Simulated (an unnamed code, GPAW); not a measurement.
## A script for InGa₃P₄ (GLLB-SC)

These are simulated results from GPAW 26.7.0, not measurements. The cell was built from a prototype and was relaxed with r2SCAN in plane waves (unnamed code). It may be hypothetical. All runs are without spin polarisation.

The symmetry is Amm2 (No. 38, orthorhombic); conventional cell a = 3.933 Å, b = 7.878 Å, c = 11.152 Å, 21.59 Å³ an atom. Ga is surrounded by 4 P at 2.38–2.41 Å; Ga is surrounded by 4 P at 2.34–2.41 Å; In is surrounded by 4 P at 2.49–2.51 Å; P is surrounded by 4 Ga at 2.41 Å; P is surrounded by 3 Ga at 2.38 Å and 1 In at 2.51 Å; P is surrounded by 2 Ga at 2.34 Å and 2 In at 2.49 Å.

GLLB-SC is a model potential. Its fundamental gap is the Kohn-Sham gap plus a derivative discontinuity, which the script evaluates at the band edges among the listed k points. Its total energy isn't variational and serves nothing here.

run.py reads:

```python
import json
from ase import Atoms
from gpaw import GPAW, PW, FermiDirac

atoms = Atoms(['Ga', 'Ga', 'Ga', 'In', 'P', 'P', 'P', 'P'],
              cell=[[3.93259684, 0.0, 0.0], [0.0, 3.93885789, 5.57608651], [0.0, -3.93885789, 5.57608651]],
              scaled_positions=[[0.0, -0.000338821, -0.000338821], [0.5, -9.1106e-05, 0.500320567], [0.5, 0.500320567, -9.1106e-05], [0.0, 0.499337168, 0.499337168], [0.5, 0.125070993, 0.125070993], [0.0, 0.109661401, 0.630047567], [0.0, 0.630047567, 0.109661401], [0.5, 0.635992232, 0.635992232]],
              pbc=True)
calc = GPAW(mode=PW(400), xc='GLLBSC', kpts={'size': (4, 4, 4), 'gamma': True},
            occupations=FermiDirac(0.02), maxiter=100, legacy_gpaw=True, txt='gpaw.txt')
atoms.calc = calc
res = {'energy': atoms.get_potential_energy(force_consistent=True)}
res['electrons'] = calc.get_number_of_electrons()
res['k'] = calc.get_ibz_k_points().tolist()
res['levels'] = [calc.get_eigenvalues(kpt=i).tolist() for i in range(len(res['k']))]
points = [[0.0, 0.0, 0.0], [0.0, 0.5, 0.5], [0.0, 0.625255, 0.374745], [0.0, 0.374745, -0.374745], [0.5, 0.0, 0.0], [0.5, 0.374745, -0.374745], [0.5, 0.625255, 0.374745], [0.5, 0.5, 0.5], [0.0, 0.5, 0.0]]
bands = calc.fixed_density(kpts=points, symmetry='off', nbands=round(res['electrons']) // 2 + 6, convergence={'bands': -2}, txt='bands.txt')
res['points'] = [bands.get_eigenvalues(kpt=i).tolist() for i in range(len(points))]
homo, lumo = bands.get_homo_lumo()
potential = calc.hamiltonian.xc.response.calculate_discontinuity_potential(homo, lumo)
res['discontinuity'] = bands.hamiltonian.xc.response.calculate_discontinuity(potential)
json.dump(res, open('results.json', 'w'))
print('free energy (eV):', round(res['energy'], 5))
```

Command: `python run.py`.

The log gpaw.txt, trimmed of paths, versions and times, then the last line on the terminal. An iter line gives the energy in eV and the logarithms of the changes of orbitals (plane waves alone) and density (c: converged):

```
___ ___ ___ _ _ _
 |   |   |_  | | | |

 | | | | | . | | | |

 |__ |  _|___|_____|  26.7.0
 |___|_|

Input parameters:
  kpts: {gamma: True,
         size: (4, 4, 4)}
  maxiter: 100
  mode: {ecut: 400.0,
         name: pw}
  occupations: {fixmagmom: False,
                name: fermi-dirac,
                width: 0.02}
  xc: GLLBSC

System changes: positions, numbers, cell, pbc, initial_charges, initial_magmoms

Initialize ...

species:
  Ga:
    name:    Gallium
    Z:       31.0
    valence: 3
    core:    28
    charge:  0.0  # [|e|]
    compensation charges:
      type: gauss
      rc: 0.37  # [Å]
      lmax: 2
    cutoffs:
      filter: 2.06  # [Å]
      core: 4.02  # [Å]
    projectors
    | kind |    occ | energy [eV] | rcut [Å] |

    |------|--------|-------------|----------|

    |   4s |  2.000 |      -9.380 |    1.164 |

    |   4p |  1.000 |      -3.146 |    1.164 |

    |    s |        |      17.831 |    1.164 |

    |    p |        |      24.065 |    1.164 |

    |    d |        |       0.000 |    1.164 |

    Using partial waves for Ga as LCAO basis

  In:
    name:    Indium
    Z:       49.0
    valence: 13
    core:    36
    charge:  0.0  # [|e|]
    compensation charges:
      type: gauss
      rc: 0.36  # [Å]
      lmax: 2
    cutoffs:
      filter: 2.09  # [Å]
      core: 2.48  # [Å]
    projectors
    | kind |    occ | energy [eV] | rcut [Å] |

    |------|--------|-------------|----------|

    |   5s |  2.000 |      -8.515 |    1.185 |

    |   5p |  1.000 |      -2.998 |    1.244 |

    |   4d | 10.000 |     -19.723 |    1.148 |

    |    s |        |      18.697 |    1.185 |

    |    p |        |      24.213 |    1.244 |

    |    d |        |       7.489 |    1.148 |

    Using partial waves for In as LCAO basis

  P:
    name:    Phosphorus
    Z:       15.0
    valence: 5
    core:    10
    charge:  0.0  # [|e|]
    compensation charges:
      type: gauss
      rc: 0.30  # [Å]
      lmax: 2
    cutoffs:
      filter: 1.69  # [Å]
      core: 1.81  # [Å]
    projectors
    | kind |    occ | energy [eV] | rcut [Å] |

    |------|--------|-------------|----------|

    |   3s |  2.000 |     -16.108 |    0.953 |

    |   3p |  3.000 |      -7.835 |    0.953 |

    |    s |        |      11.103 |    0.953 |

    |    p |        |      19.376 |    0.953 |

    |    d |        |       0.000 |    0.953 |

    Using partial waves for P as LCAO basis

Reference energy: -355579.205494  # eV

Spin-paired calculation

Convergence criteria:
 Maximum [total energy] change in last 3 cyles: 0.0005 eV / valence electron
 Maximum integral of absolute [dens]ity change: 0.0001 electrons / valence electron
 Maximum integral of absolute [eigenst]ate change: 4e-08 eV^2 / valence electron
 Maximum number of scf [iter]ations: 100
 (Square brackets indicate name in SCF output, whereas a 'c' in
 the SCF output indicates the quantity has converged.)

Symmetries present (total): 4

  ( 1  0  0)  ( 1  0  0)  (-1  0  0)  (-1  0  0)
  ( 0  1  0)  ( 0  0  1)  ( 0  1  0)  ( 0  0  1)
  ( 0  0  1)  ( 0  1  0)  ( 0  0  1)  ( 0  1  0)

64 k-points: 4 x 4 x 4 Monkhorst-Pack grid + [1/8,1/8,1/8]
21 k-points in the irreducible part of the Brillouin zone
       k-points in crystal coordinates                weights
   0:     0.00000000    0.00000000    0.00000000          1/64
   1:     0.00000000    0.25000000   -0.25000000          2/64
   2:     0.00000000    0.25000000    0.00000000          4/64
   3:     0.00000000    0.25000000    0.25000000          2/64
   4:     0.00000000    0.50000000    0.00000000          2/64
   5:     0.00000000    0.50000000    0.25000000          4/64
   6:     0.00000000    0.50000000    0.50000000          1/64
   7:     0.25000000    0.00000000    0.00000000          2/64
   8:     0.25000000    0.25000000   -0.25000000          4/64
   9:     0.25000000    0.25000000    0.00000000          8/64
          ...
  20:     0.50000000    0.50000000    0.50000000          1/64

Wave functions: Plane wave expansion
  Cutoff energy: 400.000 eV
  Number of coefficients (min, max): 3095, 3210
  Pulay-stress correction: 0.000000 eV/Ang^3 (de/decut=0.000000)
  Using FFTW library
  ScaLapack parameters: grid=1x1, blocksize=None
  Wavefunction extrapolation:
    Improved wavefunction reuse through dual PAW basis

Occupation numbers: Fermi-Dirac:
  width: 0.0200  # eV

Eigensolver
   Davidson(niter=2)

Densities:
  Coarse grid: 20*32*32 grid
  Fine grid: 40*64*64 grid
  Total Charge: 0.000000

Density mixing:
  Method: separate
  Backend: msr1
  Linear mixing parameter: 0.05
  old densities: 10
  Width of damping distribution: 1.1
  Damping of long wavelength oscillations: 20

Hamiltonian:
  XC and Coulomb potentials evaluated on a 40*64*64 grid
  Using the GLLBSC Exchange-Correlation functional
  External potential:
    NoExternalPotential

XC parameters: GLLBSC functional being used consists of
  -----------------------------------------------------------------------
  | Weight | Module     | Description                                   |

  -----------------------------------------------------------------------
  |  1.000 | SCREENING  | GGA_X_PBE_SOL with 2 nearest neighbor stencil |

  |  1.000 | RESPONSE   | eps=0.0500 eV                                 |

  |  1.000 | XC         | GGA_C_PBE_SOL with 2 nearest neighbor stencil |

  -----------------------------------------------------------------------

Total number of cores used: 1

Number of atoms: 8
Number of atomic orbitals: 37
Number of bands in calculation: 30
Number of valence electrons: 42
Bands to converge: occupied

... initialized

Initializing position-dependent things.

Density initialized from atomic densities
Creating initial wave functions:
  30 bands from LCAO basis set
Positions:
   0 Ga     0.000000   -0.000000   -0.003779    ( 0.0000,  0.0000,  0.0000)
   1 Ga     1.966298   -1.971050    2.789323    ( 0.0000,  0.0000,  0.0000)
   2 Ga     1.966298    1.971050    2.789323    ( 0.0000,  0.0000,  0.0000)
   3 In     0.000000    0.000000    5.568694    ( 0.0000,  0.0000,  0.0000)
   4 P      1.966298    0.000000    1.394813    ( 0.0000,  0.0000,  0.0000)
   5 P      0.000000   -2.049727    4.124681    ( 0.0000,  0.0000,  0.0000)
   6 P      0.000000    2.049727    4.124681    ( 0.0000,  0.0000,  0.0000)
   7 P      1.966298   -0.000000    7.092695    ( 0.0000,  0.0000,  0.0000)

Unit cell:
           periodic     x           y           z      points  spacing
  1. axis:    yes    3.932597    0.000000    0.000000    20     0.1966
  2. axis:    yes    0.000000    3.938858    5.576087    32     0.2011
  3. axis:    yes    0.000000   -3.938858    5.576087    32     0.2011

  Lengths:   3.932597   6.826957   6.826957
  Angles:   70.473539  90.000000  90.000000

Effective grid spacing dv^(1/3) = 0.2036

iter:   1   -39.324233
iter:   2   -39.549058   -1.16  -0.82
iter:   3   -38.036799   -1.41  -0.85
iter:   4   -38.077513   -1.74  -1.22
iter:   5   -38.091351   -2.61  -1.38
iter:   6   -38.103852   -3.51  -1.71
iter:   7   -38.079665   -3.62  -1.86
iter:   8   -38.053902   -3.62  -1.88
iter:   9   -38.039300   -3.88  -2.21
iter:  10   -38.022596   -4.60  -2.66
iter:  11   -38.015093   -5.62  -3.48
iter:  12   -38.013069c  -6.28  -3.74
iter:  13   -38.012629c  -6.93  -4.17c
iter:  14   -38.012137c  -7.34  -4.06c
iter:  15   -38.012352c  -8.07c -4.69c

Converged after 15 iterations.

Energy contributions relative to reference atoms: (reference = -355579.205494)

Kinetic:       +125.724683
Potential:     -111.552068
External:        +0.000000
XC:             -52.941546
Entropy (-ST):   -0.000000
Local:           +0.756578
SIC:             +0.000000
--------------------------
Free energy:    -38.012352
Extrapolated:   -38.012352

GLLBSC response reference energy: 4.26297 eV (from HOMO)

Showing only first 2 kpts
 Kpt  Band  Eigenvalues  Occupancy
  0    19      4.18701    2.00000
  0    20      4.26298    2.00000
  0    21      5.67578    0.00000
  0    22      5.91292    0.00000

  1    19      3.05316    2.00000
  1    20      4.01348    2.00000
  1    21      6.51324    0.00000
  1    22      6.84301    0.00000

Fermi level: 4.88394

Gap: 1.413 eV
Transition (v -> c):
  (s=0, k=0, n=20, [0.00, 0.00, 0.00]) -> (s=0, k=0, n=21, [0.00, 0.00, 0.00])
No difference between direct/indirect transitions

free energy (eV): -38.01235
```

The gap in the log is over the mesh alone; results.json adds the listed points. GLLB-SC gives a gap of 1.92 eV (1.413 eV Kohn-Sham over the listed points plus 0.507 eV discontinuity). On the same cell, plane-wave PBE (unnamed code, 6×4×4 k points and the special points) gives a gap of 1.06 eV and r2SCAN a gap of 1.48 eV; on shared hosts these took about 33 and 55 core-seconds on the 8-atom cell. Semilocal gaps usually lie below measured ones.

The runs are scalar-relativistic, without spin-orbit coupling.
